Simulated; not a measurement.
Computed with DFT PBE, scalar-relativistic, plane waves, PAW, and for the lanthanide a 4f-in-core norm-conserving potential. Settings: cutoff 690 eV, Γ-centred meshes spaced at most about 0.3 Å⁻¹, and about 0.25 Å⁻¹ or finer for metals (2π included), Gaussian smearing. No spin polarisation in the final relaxations.

These are static total energies at zero pressure. All come from trial cells, and lower structures may exist.

Question: These unrelaxed guesses for TbO are each relaxed within their symmetry. Order them by the energy at which they end, lowest first.
A.

```xyz
2
Lattice="3.2108 0.0000 0.0000 0.0000 3.2108 0.0000 0.0000 0.0000 3.2108" Properties=species:S:1:pos:R:3 pbc="T T T"
Tb    0.0000    0.0000    0.0000
O     1.6054    1.6054    1.6054
```

B.

```xyz
2
Lattice="0.0000 2.5060 2.5060 2.5060 0.0000 2.5060 2.5060 2.5060 0.0000" Properties=species:S:1:pos:R:3 pbc="T T T"
Tb    0.0000    0.0000    0.0000
O     2.5060    2.5060    2.5060
```

C.

```xyz
4
Lattice="2.1998 -5.1442 0.0000 2.1998 5.1442 0.0000 0.0000 0.0000 3.7614" Properties=species:S:1:pos:R:3 pbc="T T T"
Tb    2.1998    3.7217    2.8210
Tb    2.1998   -3.7217    0.9403
O     2.1998    0.7135    2.8210
O     2.1998   -0.7135    0.9403
```

D.

```xyz
2
Lattice="3.1868 0.0000 0.0000 -1.5934 2.7598 0.0000 0.0000 0.0000 5.0867" Properties=species:S:1:pos:R:3 pbc="T T T"
Tb    1.5934    0.9199    0.0000
O     0.0000    0.0000    2.5434
```

Answer: B (ends in Fm-3m, rock salt type, 0 meV/atom), C (ends in Cmcm, 29 meV/atom), D (ends in P-6m2, tungsten carbide type, 263 meV/atom), A (ends in Pm-3m, caesium chloride type, 0.61 eV/atom).

In Fm-3m, P-6m2, Pm-3m an odd number of valence electrons (the lanthanide is held trivalent, its 4f shell in the core) allows no gap without spin; another valence of the lanthanide, a larger cell or a magnetic state could open one. A magnetic state wasn't ruled out in cells without spin, among them P-6m2. Cells relaxed within their symmetry can be saddle points. Some types were kept out of the candidates beforehand, so the set may lack a known form.

The lanthanide is trivalent by construction, without f bands, f moments or other valences.

Run times: 4 of the runs behind this (PBE cell relaxation; inputs of 2 to 4 atoms) took 48 s to 10 min of wall time each, on one thread of Arm Neoverse V1. Launch command: `dft run input.yaml --threads 1 --pin off --max-ram 2560MiB --backend cpu --events-out ev --progress --plain --runs-dir out`. The hosts were shared, and the program was a development build.
